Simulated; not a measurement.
Recipe of this trial structure of GaIr5: species swapped into a database cell of Hf5Pb (P4/mmm, No. 123), with Ir on the Hf sites and Ga on the Pb sites. Its size is a rough estimate.

Space group P4/mmm (No. 123). a = 2.821 Å, b = 2.821 Å, c = 11.950 Å, α = 90.00°, β = 90.00°, γ = 90.00°
```json
{"atom": "Ga", "site": "1c", "symmetry": "4/mmm", "x": "0.5000", "y": "0.5000", "z": "0.0000"}
{"atom": "Ir", "site": "2h", "symmetry": "4mm", "x": "0.5000", "y": "0.5000", "z": "0.3345"}
{"atom": "Ir", "site": "2g", "symmetry": "4mm", "x": "0.0000", "y": "0.0000", "z": "0.1760"}
{"atom": "Ir", "site": "1b", "symmetry": "4/mmm", "x": "0.0000", "y": "0.0000", "z": "0.5000"}
```

Theory: DFT PBE, scalar-relativistic, plane waves, PAW. Cutoff 420 eV, Gaussian smearing, Γ-centred meshes. Cell and atoms relax first on a coarse mesh, the cell is then made exact in the group found at 0.06 to 0.08 Å, and last on a converged mesh; the steps can't lower the symmetry of their start. No spin polarisation.

A guess keeps its type if space group and coordination stay and the shape of the cell changes little (axis ratios within about 15 %, angles within 6°); the volume may change.

**Question.** Does it keep its structure type, or change into something else?

**Answer.** It keeps its type. The symmetry stays P4/mmm (No. 123). The volume per atom shrinks by 8.7 %, from 15.9 to 14.5 Å³. The shortest distance goes from 2.75 Å (Ir–Ir) to 2.69 Å (Ga–Ir). The ratio c/a of the conventional cell changes by a factor of 0.97. Counting neighbours within 15 % of an atom's shortest distance, the start has Ga 12, Ir 12 and the end Ga 12, Ir 12.

Energies over the elements count from the elements' standard structures at the same level, with no fitted energy shifts.

**Question.** At what energy does it end?

**Answer.** −0.06 eV/atom. Whether it is stable depends on the other phases of the system, which aren't compared here.

The last run used a 12×12×4 mesh (in the run's order of axes) for its 6-atom cell and Gaussian smearing of 0.10 eV. Spin–orbit coupling, which can matter for Ir, is left out. A later test with randomly moved atoms came back to the same energy, though modes that don't fit the test's cell weren't probed.

Wall times with 6 atoms in the input, where recorded: PBE single point, 5.8 s; PBE cell relaxation (2 runs), 9.7 to 33 s each. They ran on one thread of AMD EPYC 9R45 (Zen 5). Launch command: `dft run input.yaml --threads 1 --pin off --max-ram 2560MiB --backend cpu --events-out ev --progress --plain --runs-dir out`. The times give a sense of scale, and aren't a controlled comparison. The hosts were shared with other jobs. The program was a development build.
